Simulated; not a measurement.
Theory: DFT PBE, scalar-relativistic, plane waves, PAW. Settings: cutoff 420 eV, Γ-centred meshes spaced at most about 0.3 Å⁻¹, and about 0.25 Å⁻¹ or finer for metals (2π included), Gaussian smearing. Spin is collinear in cells that carry moments; the others ran without spin or lost their moments.

Each guess is relaxed in cell and atoms at zero pressure, on a coarse mesh first where it starts far from rest and then on a converged one. The steps can't lower the symmetry of the start, but it can rise. Energies are static (0 K, no zero-point motion).

Two unrelaxed guesses for Mg3SiN:

A.

```
CELL_PARAMETERS angstrom
4.50005 0.00000 0.00000
0.00000 4.50005 0.00000
0.00000 0.00000 4.50005
ATOMIC_POSITIONS crystal
Mg 0.50000 0.00000 0.00000
Mg 0.00000 0.50000 0.00000
Mg 0.00000 0.00000 0.50000
Si 0.00000 0.00000 0.00000
N 0.50000 0.50000 0.50000
```

B.

```
CELL_PARAMETERS angstrom
4.35253 0.00000 0.00000
-2.17627 3.76940 0.00000
0.00000 0.00000 4.93845
ATOMIC_POSITIONS crystal
Mg 0.50000 0.00000 0.50000
Mg 0.00000 0.50000 0.50000
Mg 0.50000 0.50000 0.50000
Si 0.00000 0.00000 0.50000
N 0.00000 0.00000 0.00000
```

Question: Where do they end, and which end is lower?

Answer: B ends lower, by 0.58 eV/atom. A: Pm-3m at 18.2 Å³/atom → Pm-3m (antiperovskite type) at 23.3 Å³/atom; B: P6/mmm at 16.2 Å³/atom → P6/mmm at 20.9 Å³/atom. Counting Mg or Si atoms around N (for each partner element, those within 1.25 times its shortest distance or 1.15 times the sum of covalent radii, where it is the nearest in units of that sum or under 1.3; the shortest distance is added where it is long for a bond), the end of A has N 12 from 3.5 Å and the end of B has N 2. End of A. Conventional cell: a = 4.886 Å. Mg is surrounded by 2 Si at 2.44 Å, 4 N at 3.46 Å and 8 Mg at 3.46 Å; Si is surrounded by 6 Mg at 2.44 Å; N has 12 Mg at 3.46 Å (long contacts). End of B. Conventional cell: a = 5.923 Å, c = 3.437 Å. Mg has 4 Mg at 2.96 Å, 2 Si at 2.96 Å, 4 N at 3.42 Å and 2 Mg at 3.44 Å; Si has 2 N at 1.72 Å and 6 Mg at 2.96 Å; around N lie 2 Si at 1.72 Å, 12 Mg at 3.42 Å and 2 N at 3.44 Å.

Ends held by symmetry can be saddle points. Neither end is the lowest form computed: that has the antiperovskite type, space group Pm-3m (No. 221) and lies 0.73 eV/atom below the better end. Even the lowest of the cells shown lies +0.40 eV/atom against the elements. Another magnetic order may lie lower. Some types were kept out of the candidates beforehand, so the set may lack a known form.
